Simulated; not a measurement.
NiAs-type MoSb

Method: PBE, scalar-relativistic; no spin polarisation; PAW, 420 eV, 10×10×6 k-mesh, Gaussian smearing of 0.05 eV. The datasets are the program's generated set soft_2.

```
CELL_PARAMETERS angstrom
4.35830 0.00000 0.00000
-2.17915 3.77439 0.00000
0.00000 0.00000 5.25274
ATOMIC_POSITIONS crystal
Mo 0.00000 0.00000 0.00000
Mo 0.00000 0.00000 0.50000
Sb 0.33333 0.66667 0.25000
Sb 0.66667 0.33333 0.75000
```

The structure was built from a prototype; whether the compound forms in it isn't claimed.

The geometry was relaxed with PBE and stays fixed; the gap of the first row includes a band path, the others are on their meshes. A negative pressure means that the level wants a smaller cell.

```csv
level,k-mesh,gap (eV),P (GPa),rough cost (core-min)
PBE,10×10×6,metal,0.0,–
```

Task: Give the gap and the pressure for PBEsol (10×10×6).

Result: Gap zero (metallic), pressure -4.8 GPa; cost about 11 core-seconds.

Task: What do the gap and the pressure become under r²SCAN (10×10×6, 500 eV)?

Result: Gap zero (metallic), pressure -1.7 GPa; cost about 27 core-seconds.

Task: What do the gap and the pressure become under PBE with spin–orbit coupling (10×10×6)?

Result: Gap zero (metallic), pressure 0.0 GPa; cost about 110 core-seconds.

Task: What do the gap and the pressure become under LDA (10×10×6)?

Result: Gap zero (metallic), pressure -7.4 GPa; cost about 10 core-seconds.

**Reading the ladder.**

To first order a pressure P at this geometry moves the equilibrium volume by ΔV/V ≈ P/B0, with B0 = 129 GPa from PBE's equation of state: r²SCAN −1.67/128.7 = −1.3 %, about 21.3 Å³/atom; PBEsol −4.78/128.7 = −3.7 %, about 20.8 Å³/atom; LDA −7.36/128.7 = −5.7 %, about 20.4 Å³/atom (from 21.60). These are estimates, not relaxations.

The pressures rise from LDA over PBEsol to PBE. The gradient terms favour an uneven density and so weaken the binding; PBEsol's are smaller than PBE's, and LDA has none.

Pressures are a third of the stress tensor's trace; costs are rough, on shared cores (Arm Neoverse V2).
